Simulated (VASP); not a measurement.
# Si3H3C in VASP: a series of runs

Aim: see how the results for Si3H3C move with the level of theory and the settings. Levels: RPBE, LDA. Tasks: phonons.

Program: VASP 6.6.1. These are calculated values, not measurements. Logs are shortened: lines on timing, memory, paths and dates and some standing lists are left out, and cuts for length are marked.

**1. The structure**

The cell holds a slab with vacuum, 14 atoms: a = 3.840 Å, b = 3.840 Å, c = 23.635 Å, α = 90.00°, β = 90.00°, γ = 120.00°.

The cell was built by a generator and needn't be a form met in nature.

**2. Phonons, RPBE**

POSCAR

```
Si3H3C
1.0
    3.8402970000      0.0000000000      0.0000000000
   -1.9201480000      3.3257950000      0.0000000000
    0.0000000000      0.0000000000     23.6350760000
  Si              C               H
     6     2     6
Direct
     0.0000000000000000    0.0000000000000000    0.3481282881796300
     0.6666669999999968    0.3333330000000032    0.3825533258603551
     0.6666669999999968    0.3333330000000032    0.4829035803768389
     0.3333330000000032    0.6666669999999968    0.5170964196231609
     0.3333330000000032    0.6666669999999968    0.6174466741396447
     0.0000000000000000    0.0000000000000000    0.6518717118203701
     0.0000000000000000    0.0000000000000000    0.7334884006482314
     0.0000000000000000    0.0000000000000000    0.2665115993517687
     0.2846248177100484    0.2430591584949081    0.7501991487588759
     0.7569408615050934    0.0415656892151427    0.7501991487588759
     0.9584343307848588    0.7153751522899561    0.7501991487588759
     0.0415656692151411    0.2846248477100438    0.2498008512411240
     0.7153751822899515    0.7569408415050918    0.2498008512411240
     0.2430591384949065    0.9584343107848572    0.2498008512411240
```

INCAR.step1

```
  PREC = Accurate
  ENCUT = 600
  EDIFF = 1E-8
  ISMEAR = -1
  SIGMA = 0.05
  LREAL = False
  LASPH = True
  NELM = 100
  ALGO = Normal
  ISIF = 2
  LWAVE = False
  LCHARG = False
  GGA = RP
  IBRION = 2
  NSW = 40
  EDIFFG = -0.002
```

INCAR.step2

```
  PREC = Accurate
  ENCUT = 600
  EDIFF = 1E-8
  ISMEAR = -1
  SIGMA = 0.05
  LREAL = False
  LASPH = True
  NELM = 100
  ALGO = Normal
  ISIF = 2
  LWAVE = False
  LCHARG = False
  GGA = RP
  IBRION = 8
  NSW = 1
```

KPOINTS

```
Automatic mesh
0
Gamma
  6 6 1
```

Potentials or basis: VASP PAW PBE potentials, release 64 (Si, C, H).

Run with:

```console
> cat potpaw_PBE.64/Si/POTCAR potpaw_PBE.64/C/POTCAR potpaw_PBE.64/H/POTCAR > POTCAR
> cp INCAR.step1 INCAR
> mpirun -np 8 vasp_std > vasp.out
> cp CONTCAR POSCAR
> cp INCAR.step2 INCAR
> mpirun -np 8 vasp_std > vasp.out
```

OUTCAR:

```text
PREC = Accurate
   ENCUT = 600
   EDIFF = 1E-8
   ISMEAR = -1
   LREAL = False
   LASPH = True
   NELM = 100
   ISIF = 2
   GGA = RP
   IBRION = 8
   NSW = 1

 ion  position               nearest neighbor table
   1  0.000  0.000  0.348-   8 1.93   2 2.36   2 2.36   2 2.36
   2  0.667  0.333  0.383-   1 2.36   1 2.36   1 2.36   3 2.37
   3  0.667  0.333  0.483-   4 2.36   4 2.36   4 2.36   2 2.37
   4  0.333  0.667  0.517-   3 2.36   3 2.36   3 2.36   5 2.37
   5  0.333  0.667  0.617-   6 2.36   6 2.36   6 2.36   4 2.37
[... 604 lines left out ...]
 11Y    -0.000682    0.002161   -0.010634   -0.000468   -0.000593    0.007165    0.000030    0.000703    0.011202   -0.006850   -0.002438    0.020747    0.009542   -0.059432    0.018187    0.068186   -0.027274    0.093474   -8.084869   22.684960   -7.629134   -0.000231   -0.009059   -0.026885   -0.867438    1.888757   -0.829744    0.007495    0.397390   -0.099436    8.875052  -24.881522    8.427441   -0.005108    0.013988    0.004755   -0.007300   -0.007729    0.007005    0.012639    0.000088    0.005858
 11Z    -0.001476    0.003820    0.015978    0.007001   -0.019531   -0.005136   -0.003694    0.017430   -0.012017    0.033652   -0.101504   -0.001846   -0.039483    0.106542    0.175448    0.527321   -1.362107    0.929946    3.880793   -9.040107    6.505715   -0.001199    0.003148    0.001389   -0.439603    0.989602   -0.393712   -0.396944    1.000505   -0.393988   -3.568553    8.408405   -6.818894    0.004789   -0.011834    0.002052    0.006855    0.006426   -0.002546   -0.009457   -0.000794   -0.002391
 12X     0.099219    0.087002   -0.094336   -0.026135    0.005976   -0.057890   -0.002279    0.027440   -0.009629    0.001599   -0.004363   -0.004879    0.000144    0.005069   -0.003396    0.000480   -0.002281    0.005055   -0.008963    0.000366    0.010941    7.292539   -8.136795    3.342687    0.005201    0.004555   -0.001472   -0.002120    0.000628   -0.003798    0.003906   -0.004699   -0.002400   -7.876965    8.876439   -3.577212   -0.489418    1.546356   -0.673571    1.002789   -2.405693    1.069902
 12Y     0.068186   -0.027274    0.093474    0.009542   -0.059432    0.018187   -0.006850   -0.002438    0.020747    0.000030    0.000703    0.011202   -0.000468   -0.000593    0.007165   -0.000682    0.002161   -0.010634   -0.000231   -0.009059   -0.026885   -8.084869   22.684960   -7.629134   -0.007300   -0.007729    0.007005    0.012639    0.000088    0.005858   -0.005108    0.013988    0.004755    8.875052  -24.881522    8.427441   -0.867438    1.888757   -0.829744    0.007495    0.397390   -0.099436
 12Z     0.527321   -1.362107    0.929946   -0.039483    0.106542    0.175448    0.033652   -0.101504   -0.001846   -0.003694    0.017430   -0.012017    0.007001   -0.019531   -0.005136   -0.001476    0.003820    0.015978   -0.001199    0.003148    0.001389    3.880793   -9.040107    6.505715    0.006855    0.006426   -0.002546   -0.009457   -0.000794   -0.002391    0.004789   -0.011834    0.002052   -3.568553    8.408405   -6.818894   -0.439603    0.989602   -0.393712   -0.396944    1.000505   -0.393988
 13X     0.071548   -0.084162   -0.033783   -0.044388   -0.020081    0.013195    0.006518    0.011928   -0.013153   -0.000949   -0.001502   -0.007261    0.001584    0.001299   -0.004507    0.000458    0.000669    0.006682   -0.008977    0.000223    0.017812   11.812667   10.694569    4.935681    0.007221    0.007021   -0.002918   -0.005685    0.001015   -0.005330    0.005281   -0.008366   -0.003174   -0.489710   -0.869190   -0.448837  -12.943760  -11.800371   -5.509772    1.588193    2.066948    1.055365
 13Y    -0.102978    0.000398   -0.128434   -0.016515   -0.041178   -0.059228   -0.022362   -0.011235   -0.018712    0.002892    0.003251   -0.009827   -0.004238   -0.002033   -0.006524    0.002267    0.002183    0.009695   -0.000374   -0.009045    0.022918   10.746495   18.164837    6.709420    0.006613    0.010673   -0.004456   -0.010840    0.003157   -0.004777    0.003645   -0.007313   -0.006219    1.543998    1.889890    0.976280  -11.801758  -19.814732   -7.311678   -0.346846   -0.188854   -0.168458
 13Z     0.915959    1.137727    0.929946   -0.072526   -0.087464    0.175448    0.071079    0.079895   -0.001846   -0.013248   -0.011914   -0.012017    0.013414    0.015829   -0.005136   -0.002570   -0.003188    0.015978   -0.002126   -0.002612    0.001389    5.888566    7.880920    6.505715    0.007855    0.010064    0.002052   -0.008993    0.002723   -0.002546    0.005417   -0.007793   -0.002391   -0.667991   -0.844016   -0.393988   -5.497616   -7.294661   -6.818894   -0.637219   -0.875509   -0.393712
 14X    -0.062849    0.025384    0.128119   -0.057827    0.008756    0.044696   -0.011314    0.012066    0.022781    0.002803   -0.000726    0.012141   -0.002401    0.001937    0.007903    0.003024   -0.000786   -0.011737   -0.009093    0.000306   -0.028753   25.861041   -2.635656   -8.278367   -0.006209   -0.010278    0.006972    0.015714   -0.001709    0.005318   -0.003308    0.012213    0.006802    1.000233    0.007388   -0.381794    1.587190   -0.344899   -0.621065  -28.317004    2.926005    9.086984
 14Y     0.006568    0.134795    0.034960    0.012322   -0.027740    0.041041   -0.022224    0.006597   -0.002034    0.003668   -0.000501   -0.001375   -0.003600    0.001953   -0.000641    0.000812   -0.000383    0.000939   -0.000290   -0.008929    0.003967   -2.583730    4.116457    0.919714    0.001732    0.004177    0.000361   -0.002118    0.002180   -0.000299    0.000357    0.000780   -0.002227   -2.406406    0.399105    0.998202    2.068290   -0.187010   -0.876844    2.924618   -4.441482   -1.115763
 14Z    -1.443280    0.224380    0.929946    0.112009   -0.019078    0.175448   -0.104731    0.021609   -0.001846    0.016942   -0.005516   -0.012017   -0.020415    0.003703   -0.005136    0.004046   -0.000632    0.015978    0.003325   -0.000535    0.001389   -9.769359    1.159187    6.505715    0.004041    0.008588   -0.002391   -0.012643    0.001770    0.002052    0.002138   -0.009149   -0.002546    1.076822   -0.114093   -0.393712    1.064935   -0.156489   -0.393988    9.066169   -1.113744   -6.818894

 Eigenvectors and eigenvalues of the dynamical matrix
   1 f  =   92.472230 THz   581.020159 2PiTHz 3084.541587 cm-1   382.434244 meV
   2 f  =   92.472223 THz   581.020115 2PiTHz 3084.541349 cm-1   382.434214 meV
   3 f  =   92.454373 THz   580.907958 2PiTHz 3083.945929 cm-1   382.360392 meV
   4 f  =   92.454366 THz   580.907914 2PiTHz 3083.945692 cm-1   382.360362 meV
   5 f  =   90.149424 THz   566.425538 2PiTHz 3007.061115 cm-1   372.827894 meV
   6 f  =   90.049418 THz   565.797180 2PiTHz 3003.725264 cm-1   372.414301 meV
[... 31 lines left out ...]
  38 f  =    2.013087 THz    12.648600 2PiTHz   67.149361 cm-1     8.325456 meV
  39 f  =    2.013087 THz    12.648598 2PiTHz   67.149349 cm-1     8.325455 meV
  40 f/i=    0.001448 THz     0.009097 2PiTHz    0.048294 cm-1     0.005988 meV
  41 f/i=    0.003000 THz     0.018852 2PiTHz    0.100084 cm-1     0.012409 meV
  42 f/i=    0.003000 THz     0.018852 2PiTHz    0.100084 cm-1     0.012409 meV

 ELASTIC MODULI CONTR FROM IONIC RELAXATION (kBar)
 Direction    XX          YY          ZZ          XY          YZ          ZX
 --------------------------------------------------------------------------------
 XX        -529.5089    -73.3453   -132.5714      0.0089   -117.0133     63.1808
 YY         -73.3453   -529.5090   -132.5715      0.0089    117.0132    -63.1808
 ZZ        -132.5714   -132.5715  -1382.4369     -0.0055      0.0000      0.0000
 XY           0.0089      0.0089     -0.0055   -228.0819    -63.0202   -123.5988
 YZ        -117.0133    117.0132      0.0000    -63.0202   -388.4550      0.0963
 ZX          63.1808    -63.1808      0.0000   -123.5988      0.0963   -424.7793
 --------------------------------------------------------------------------------
```

It took 14 min on 8 MPI ranks of Intel Xeon Platinum 8488C (Sapphire Rapids), shared host; peak memory 0.34 GiB.

Results:

```
Highest phonon frequency at Γ, LO-TO splitting left out : 3085 cm⁻¹
```

Step by step:
| step | energy change (eV) | largest force (eV/Å) | pressure (GPa) | volume (Å³) |
| --- | --- | --- | --- | --- |
| 1 | 0.0000 | 0.0076 | 1.17 | 301.87 |
| 2 | 0.0000 | 0.0067 | 1.18 | 301.87 |
| 3 | 0.0000 | 0.0077 | 1.18 | 301.87 |
| 4 | 0.0000 | 0.0053 | 1.18 | 301.87 |
| 5 | 0.0000 | 0.0123 | 1.18 | 301.87 |
| 6 | 0.0000 | 0.0095 | 1.18 | 301.87 |
| 7 | 0.0000 | 0.0070 | 1.18 | 301.87 |
| 8 | 0.0000 | 0.0192 | 1.18 | 301.87 |
| 9 | -0.0001 | 0.0106 | 1.18 | 301.87 |
| 10 | -0.0001 | 0.0095 | 1.18 | 301.87 |
| 11 | -0.0001 | 0.0075 | 1.18 | 301.87 |
| 12 | -0.0001 | 0.0183 | 1.18 | 301.87 |
| 13 | -0.0002 | 0.0399 | 1.19 | 301.87 |
| 14 | -0.0002 | 0.0297 | 1.19 | 301.87 |
| 15 | -0.0002 | 0.0277 | 1.19 | 301.87 |
| 16 | -0.0002 | 0.0218 | 1.19 | 301.87 |
| 17 | -0.0002 | 0.0099 | 1.20 | 301.87 |
| 18 | -0.0002 | 0.0137 | 1.22 | 301.87 |
| 19 | -0.0002 | 0.0051 | 1.21 | 301.87 |
| 20 | -0.0002 | 0.0022 | 1.21 | 301.87 |
| 21 | -0.0002 | 0.0038 | 1.21 | 301.87 |
| 22 | -0.0002 | 0.0033 | 1.21 | 301.87 |
| 23 | -0.0003 | 0.0019 | 1.20 | 301.87 |

Phonon frequencies in cm⁻¹ (negative: imaginary):
```tsv
q point	frequencies
(0.000, 0.000, 0.000)	0 0 0 67 67 104 104 133 133 133 133 139 244 246 272 371 459 488 488 492 492 499 505 505 651 652 749 749 751 751 1249 1250 1428 1428 1429 1429 3004 3007 3084 3084 3085 3085
```

Caveat: the PAW data sets were made with another functional, which shifts forces and pressure a little.

[end of part 1 of 2]
